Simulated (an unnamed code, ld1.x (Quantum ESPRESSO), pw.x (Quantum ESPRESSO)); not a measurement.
## From atom to crystal: PAW potential for H (Z = 1)

ld1.x (Quantum ESPRESSO) 7.5 input, shortened:

```
&input
   title='H', zed=1., rel=1, dft='PBE', iswitch=3,
   config='1s1 2p-2'
 /
 &inputp
   pseudotype=3, lpaw=.true., tm=.true., lloc=-1, rcloc=1.40,
   nlcc=.false.,
   which_augfun='BESSEL', rmatch_augfun=0.80
 /
4
1S  1  0   1.00   0.00  1.45  1.65  0.0
1S  1  0   0.00   0.35  1.45  1.65  0.0
2P  2  1  -2.00  -0.20  0.90  1.25  0.0
2P  2  1  -2.00   0.15  0.90  1.25  0.0
 &test
   configts(1)='1s1'
 /
```

Atomic tests: cutoffs needed: 12 Ry and 18 Ry (the cutoffs (Ry, on a coarse ladder) from which the occupation-weighted sum of valence levels, in a spherical-Bessel basis at the reference potential, stays within 10 and 1 mRy of its value at 400 Ry); ghost test: no extra level below or beside the all-electron valence levels (s, p, d, f tested) (spherical-Bessel basis up to 400 Ry, 20 bohr box); lowest eigenvalue of the overlap operator: 0.92 (s channel).

Crystal test: bcc H in pw.x 7.5, no spin, 18³ k-points, Fermi–Dirac smearing 0.01 Ry, cutoffs 40/320 Ry. The lattice is a test structure that the element need not adopt, and mesh and smearing are coarse.

pw.x input:

```
&control
  calculation='scf', prefix='x', pseudo_dir='./', outdir='./tmp', tstress=.true., disk_io='none'
/
&system
  ibrav=0, nat=1, ntyp=1, ecutwfc=40, ecutrho=320, nbnd=7,
  occupations='smearing', smearing='fd', degauss=0.01
/
&electrons
  conv_thr=1e-09, mixing_beta=0.4, electron_maxstep=70
/
ATOMIC_SPECIES
H 1.0 H.UPF
CELL_PARAMETERS angstrom
  -0.91187954 0.91187954 0.91187954
  0.91187954 -0.91187954 0.91187954
  0.91187954 0.91187954 -0.91187954
ATOMIC_POSITIONS crystal
H 0.0000 0.0000 0.0000
K_POINTS automatic
18 18 18 0 0 0
```

```bash
pw.x < H.scf.in > H.scf.out
```

**Question.** How does the run end?

**Answer.** It converges; the pressure is -1.79 GPa against -2.27 GPa from all-electron LAPW. The largest radius (1.65 bohr) exceeds half the bond length (1.49 bohr), so the spheres overlap, which is one possible source of error among others. The log shows:

```
     using ibrav=0 with symmetry is DISCOURAGED, use correct ibrav instead
     lattice parameter (alat)  =       2.9847  a.u.
     unit-cell volume          =      20.4677 (a.u.)^3
     number of electrons       =         1.00
     number of Kohn-Sham states=            7
     kinetic-energy cutoff     =      40.0000  Ry
     charge density cutoff     =     320.0000  Ry
     scf convergence threshold =      1.0E-09
     Exchange-correlation= SLA  PW   PBX  PBC
     number of k points=   195  Fermi-Dirac smearing, width (Ry)=  0.0100
     iteration #  1     ecut=    40.00 Ry     beta= 0.40
     c_bands:  5 eigenvalues not converged
     c_bands:  1 eigenvalues not converged
     c_bands:  1 eigenvalues not converged
     c_bands:  5 eigenvalues not converged
     [... 50 repeated lines left out ...]
     total energy              =      -1.07484037 Ry
     estimated scf accuracy    <       0.00000174 Ry
     iteration #  2     ecut=    40.00 Ry     beta= 0.40
     total energy              =      -1.07496248 Ry
     estimated scf accuracy    <       0.00000066 Ry
     iteration #  3     ecut=    40.00 Ry     beta= 0.40
     total energy              =      -1.07496355 Ry
     estimated scf accuracy    <       0.00000003 Ry
     iteration #  4     ecut=    40.00 Ry     beta= 0.40
     total energy              =      -1.07496351 Ry
     estimated scf accuracy    <       0.00000002 Ry
     iteration #  5     ecut=    40.00 Ry     beta= 0.40
     total energy              =      -1.07496362 Ry
     estimated scf accuracy    <       0.00000005 Ry
     iteration #  6     ecut=    40.00 Ry     beta= 0.40
     the Fermi energy is     3.5689 ev
!    total energy              =      -1.07496363 Ry
     estimated scf accuracy    <          6.4E-11 Ry
     smearing contrib. (-TS)   =      -0.00045075 Ry
     convergence has been achieved in   6 iterations
          total   stress  (Ry/bohr**3)                   (kbar)     P=      -17.91
     Message from routine punch:
     Nothing written, as per user request (disk_io='none')
```

Timing: one of the runs behind this took 0.48 s on one thread of Arm Neoverse V1. The machine was shared, so the time is rough.
